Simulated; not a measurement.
The calculation used an electronic-structure code, DFT PBE, scalar-relativistic, plane waves, PAW. All cells share a 420 eV cutoff and Γ-centred k meshes spaced at most about 0.3 Å⁻¹ (about 0.25 or finer for metals, 2π included). No spin polarisation.

Temperature and zero-point effects are left out.

Two relaxed structures of MgBeS3:

A.

Space group Cmmm (No. 65). a = 4.982 Å, b = 10.418 Å, c = 4.555 Å, α = 90.00°, β = 90.00°, γ = 90.00°
| atom | site | symmetry | x | y | z |
| --- | --- | --- | --- | --- | --- |
| Mg | 2b | mmm | 0.5000 | 0.0000 | 0.0000 |
| Be | 2d | mmm | 0.0000 | 0.0000 | 0.5000 |
| S | 2c | mmm | 0.5000 | 0.0000 | 0.5000 |
| S | 4j | m2m | 0.5000 | 0.3111 | 0.5000 |

B.

Space group R-3m:H (No. 166). a = 5.716 Å, b = 5.716 Å, c = 9.048 Å, α = 90.00°, β = 90.00°, γ = 120.00°
| atom | site | symmetry | x | y | z |
| --- | --- | --- | --- | --- | --- |
| Mg | 3a | -3m | 0.0000 | 0.0000 | 0.0000 |
| Be | 3b | -3m | 0.3333 | 0.6667 | 0.1667 |
| S | 9e | .2/m | 0.0000 | 0.5000 | 0.0000 |

Problem. Which is lower in energy, and by how much?

Solution. B is lower, by 147 meV/atom. A has space group Cmmm (No. 65), 23.6 Å³/atom and no gap on its mesh; B has space group R-3m (No. 166), 17.1 Å³/atom and no gap. Counting S atoms around Be and Mg (those within 1.25 times the shortest such distance or 1.15 times the sum of covalent radii, 1.27 where that leaves under three; a plus sign parts nearer from farther groups), A has Mg 2, Be 2+2 and B has Mg 6+6, Be 6. In A, around Mg lie 2 S at 2.28 Å; around Be lie 2 S at 1.97 Å and 2 S at 2.49 Å; around S on a site of symmetry mmm lie 2 Mg at 2.28 Å and 2 Be at 2.49 Å; 1 more site not described. In B, Mg has 6 S at 2.86 Å and 6 S at 3.44 Å; Be has 6 S at 2.24 Å; around S lie 2 Be at 2.24 Å, 2 Mg at 2.86 Å and 4 S at 2.86 Å. Both come from invented guesses. The lowest form computed isn't among them: it has space group P1 (No. 1), 17.6 Å³/atom and lies 0.67 eV/atom below the best shown.

No dispersion correction is applied, so the spacing and binding between layers, chains or molecules are poorly described (Cmmm), and this can change margins and order among such cells. Cells relaxed within their symmetry can be saddle points. Some structure types and database cells were kept out of the candidates from the start, so a known form may be missing.
